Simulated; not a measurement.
# 33S NMR of the central transition in SnS at a changed volume

Cell: a COD entry, relaxed with PBE at fixed cell and then changed (volume scaled by 1.02, ions relaxed).

```cif
data_SnS
_symmetry_space_group_name_H-M 'Pnma'
_symmetry_Int_Tables_number 62
_cell_length_a 11.3950
_cell_length_b 4.0768
_cell_length_c 4.2701
_cell_angle_alpha 90.000
_cell_angle_beta 90.000
_cell_angle_gamma 90.000
loop_
_atom_site_label
_atom_site_type_symbol
_atom_site_symmetry_multiplicity
_atom_site_Wyckoff_symbol
_atom_site_fract_x
_atom_site_fract_y
_atom_site_fract_z
Sn Sn 4 c 0.1221 0.2500 0.1088
S S 4 c 0.8514 0.2500 0.4801
```

One atom of each set is listed.

Level of theory: DFT, PBE, plane waves and PAW, scalar-relativistic, 420 eV cutoff, Γ-centred 4×11×10 k-points, Fermi–Dirac smearing 0.02 eV.

33S has I = 3/2 and Q = -69.40 mb (Pyykkö 2018); at 28.2 T its Larmor frequency is ν₀ = 92.3 MHz. Only the quadrupole interaction is simulated: positions count from each site's isotropic chemical shift, and shift anisotropy, dipolar and J coupling are left out.

Q: What does the 33S spectrum (static powder) show for each site?

A: 

```
site                               first shell  C_Q (MHz)     η  P_Q (MHz)  δ_QIS (ppm)  breadth (kHz)
   S  3 Sn at 2.64–2.71 Å; also 2 Sn at 3.25 Å       5.07  0.10       5.08        -75.7           39.4
```

δ_QIS = −(ν_Q²/30ν₀²)[I(I+1) − 3/4](1 + η²/3) × 10⁶ ppm with ν_Q = 3|C_Q|/[2I(2I−1)]; it falls as 1/B₀² in ppm, and the breadth as 1/B₀ in kHz.

At S V_zz stands upright on the plane through its three neighbours (within 12°).

Without spin–orbit coupling (the program notes it for Sn) the gradients can shift by some per cent, and by up to a factor of two, as the program warns.

Run time: the run behind this (8 atoms in its input) needed 2.1 min on one thread of Intel Xeon Platinum 8488C (Sapphire Rapids), with a peak memory of 1.1 GiB. Launch command: `dft run input.yaml --threads 1 --pin off --max-ram 3072MiB --backend cpu --events-out ev --progress --plain --runs-dir out`. The host was shared with other jobs. The program was a development build.
